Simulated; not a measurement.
Band table of LiPd

```
Li Pd
1.0
     2.28626    0.00000    0.00000
    -1.14313    1.97996    0.00000
     0.00000    0.00000    2.42066
Li Pd
1 1
Direct
  0.00000 0.00000 0.00000
  0.33333 0.66667 0.50000
```

The base volume is that of a database entry, with shape and atoms relaxed on PAW files at held volume, so it needn't be at zero pressure; the structure needn't be the stable phase, at rest or compressed.

Level of theory: DFT with PBEsol, scalar-relativistic, in the program; a Γ-centred 15×15×9 k mesh, Fermi–Dirac smearing of 0.05 eV, no spin polarisation. LAPW: all electrons, basis error target 1 meV/atom.

This run: volume at 0.4 of the series' base cell.

Path points, in fractions of the reciprocal vectors: Γ (0.000, 0.000, 0.000), M (0.500, 0.000, 0.000), K (0.333, 0.333, 0.000), A (0.000, 0.000, 0.500), L (0.500, 0.000, 0.500), H (0.333, 0.333, 0.500). Levels in eV from the Fermi level; bands 15 to 21, counted from the lowest band of the run. The gap is zero, the pressure 551.1 GPa.

```
# k(1/Å) point b15 b16 b17 b18 b19 b20 b21
0.000 Γ -11.88 -8.76 -8.05 -8.05 -2.84 -2.84 7.39
0.264 - -11.61 -9.24 -7.71 -7.66 -3.47 -2.92 8.30
0.529 - -11.15 -9.82 -6.92 -6.73 -4.86 -3.13 10.46
0.793 - -11.34 -9.91 -6.31 -5.48 -5.21 -3.42 11.96
1.058 - -11.79 -9.98 -7.49 -3.69 -3.39 -3.26 9.95
1.322 - -12.09 -10.14 -8.25 -3.88 -1.73 -0.93 8.46
1.587 M -12.19 -10.21 -8.51 -3.95 -0.99 0.20 7.82
1.739 - -12.03 -10.20 -8.46 -4.09 -1.74 0.77 7.56
1.892 - -11.55 -10.14 -8.33 -4.49 -2.94 1.43 6.92
2.045 - -10.82 -10.06 -8.11 -5.05 -4.17 1.82 6.15
2.197 - -10.04 -9.86 -7.83 -5.66 -5.31 2.00 5.43
2.350 - -9.91 -9.07 -7.53 -6.21 -6.20 2.06 4.91
2.503 K -9.87 -8.71 -7.35 -6.57 -6.46 2.08 4.70
2.808 - -10.20 -9.15 -7.65 -6.21 -5.79 1.84 5.59
3.113 - -10.82 -9.30 -7.52 -6.50 -4.80 0.23 7.59
3.419 - -11.00 -9.57 -7.04 -6.69 -3.93 -2.80 10.12
3.724 - -10.96 -9.87 -7.38 -5.68 -5.26 -3.31 11.29
4.030 - -11.53 -9.34 -7.73 -7.45 -3.65 -2.95 8.58
4.335 Γ -11.88 -8.76 -8.05 -8.05 -2.84 -2.84 7.39
4.551 - -11.82 -8.53 -8.01 -8.01 -3.02 -3.02 7.00
4.768 - -11.71 -7.89 -7.89 -7.75 -3.51 -3.51 6.13
4.984 - -11.71 -7.72 -7.72 -6.34 -4.12 -4.12 5.08
5.200 - -11.79 -7.54 -7.54 -4.69 -4.69 -4.41 3.88
5.416 - -11.88 -7.40 -7.40 -5.07 -5.07 -2.22 2.39
5.633 A -11.92 -7.35 -7.35 -5.21 -5.21 -0.62 1.06
5.897 - -11.50 -7.62 -7.01 -5.79 -5.38 -0.37 1.15
6.162 - -10.63 -7.95 -7.13 -6.05 -5.80 0.18 1.38
6.426 - -10.65 -8.64 -6.79 -6.33 -4.59 0.82 1.70
6.691 - -11.33 -9.93 -6.82 -4.44 -2.89 1.48 2.06
6.955 - -11.87 -10.77 -7.15 -2.16 -1.40 2.02 2.39
7.219 L -12.06 -11.07 -7.27 -1.17 -0.78 2.23 2.57
7.372 - -11.89 -11.14 -7.26 -1.51 -1.16 2.32 3.36
7.525 - -11.39 -11.33 -7.23 -2.78 -1.25 2.55 4.93
7.677 - -11.58 -10.61 -7.20 -4.10 -1.38 2.88 6.72
7.830 - -11.81 -9.65 -7.18 -5.32 -1.53 3.21 8.59
7.983 - -11.99 -8.67 -7.17 -6.32 -1.68 3.47 10.42
8.136 H -12.05 -8.14 -7.17 -6.81 -1.75 3.57 11.34
8.441 - -11.76 -9.00 -7.14 -6.43 -1.38 3.18 8.21
8.746 - -10.84 -9.57 -7.09 -6.95 -1.15 2.29 4.22
9.052 - -9.54 -9.39 -8.23 -6.54 -2.89 1.29 2.13
9.357 - -10.12 -8.45 -7.62 -5.96 -5.37 0.40 1.49
9.662 - -11.37 -7.72 -6.89 -5.97 -5.43 -0.29 1.18
9.968 A -11.92 -7.35 -7.35 -5.21 -5.21 -0.62 1.06
```

Timing: the run behind this (2 atoms in its input) needed 40 s of wall time on one thread of Arm Neoverse V1, with a peak memory of 0.4 GiB. The command was `dft run input.yaml --threads 1 --pin off --max-ram 2048MiB --backend cpu --events-out ev --progress --plain --runs-dir out`. The host was shared, and the program was a development build.
